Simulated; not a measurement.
# NiTe2: a single-point run

Aim: a sound single-point run of NiTe2. The structure is shown as the input types it. The cell is built on a prototype (CdI2 type) and needn't be the phase found in nature.

Computed with an electronic-structure code (density functional or hybrid calculation with the settings of its input, plane waves (as first typed), unless a step's input says otherwise).

3 further runs of the same task are left out: 1 for a known fault of the program, 2 that didn't finish.

**1. The starting structure**

It takes space group P-3m1 (No. 164, trigonal). Conventional cell: a = 3.844 Å, b = 3.844 Å, c = 5.313 Å, α = 90.00°, β = 90.00°, γ = 120.00°. Ni (site symmetry -3m) is surrounded by 6 Te at 2.57 Å. Te (site symmetry 3m) has 3 Ni at 2.57 Å as nearest neighbours.

Coordinates:

```cif
data_structure
_symmetry_space_group_name_H-M 'P-3m1'
_symmetry_Int_Tables_number 164
_cell_length_a 3.8441
_cell_length_b 3.8441
_cell_length_c 5.3129
_cell_angle_alpha 90.000
_cell_angle_beta 90.000
_cell_angle_gamma 120.000
_cell_volume 67.99
loop_
_atom_site_label
_atom_site_type_symbol
_atom_site_symmetry_multiplicity
_atom_site_Wyckoff_symbol
_atom_site_fract_x
_atom_site_fract_y
_atom_site_fract_z
_atom_site_occupancy
Ni1 Ni 1 a 0.00000 0.00000 0.00000 1
Te1 Te 2 d 0.33333 0.66667 0.24526 1
```

**2. Input and run**

Contents of input.yaml:

```yaml
crystal:
  lattice:
    - [3.8441491712, 0.0, 0.0]
    - [-1.9220745856, 3.3291308382, 0.0]
    - [0.0, 0.0, 5.3128833848]
  atoms:
    - { symbol: Ni, position: [0.0, 0.0, 0.0] }
    - { symbol: Te, position: [0.3333333333, 0.6666666667, 0.2452616589] }
    - { symbol: Te, position: [0.6666666667, 0.3333333333, 0.7547383411] }
kpoints:
  mp_grid: { grid: [6, 6, 4] }
hamiltonian:
  xc: pbe
scf:
  occupations: { method: fermi_dirac, width: 0.02 }
  n_extra_bands: 4
  max_iter: 88
output:
  forces: true
  stress: true
  eigenvalues: true
basis:
  ecutwfc: 160
```

The run is started by

```sh
$ dft run input.yaml --threads 4 --pin off --max-ram 3686MiB --backend cpu --events-out ev --progress --plain --runs-dir out
```

What happens when this is run?

This run ends as converged, with warnings (cutoff below recommended). It gives a pressure of 21 GPa and a largest force of 2.6 eV/Å, which is large; a structure far from rest gives such values too, whatever the setting.

The suspect setting: basis.ecutwfc is 160. With so few plane waves the basis is incomplete by a wide margin. The potentials' recommended cutoff is 420 eV.

The test: delete basis.ecutwfc (the default then holds).

Of two timed runs behind this (inputs of 3 atoms), the shorter took 0.46 s of wall time and the longer 1 s, on 4 threads (processor not recorded). For example: PBE single point, 1 s. The program was a development build.
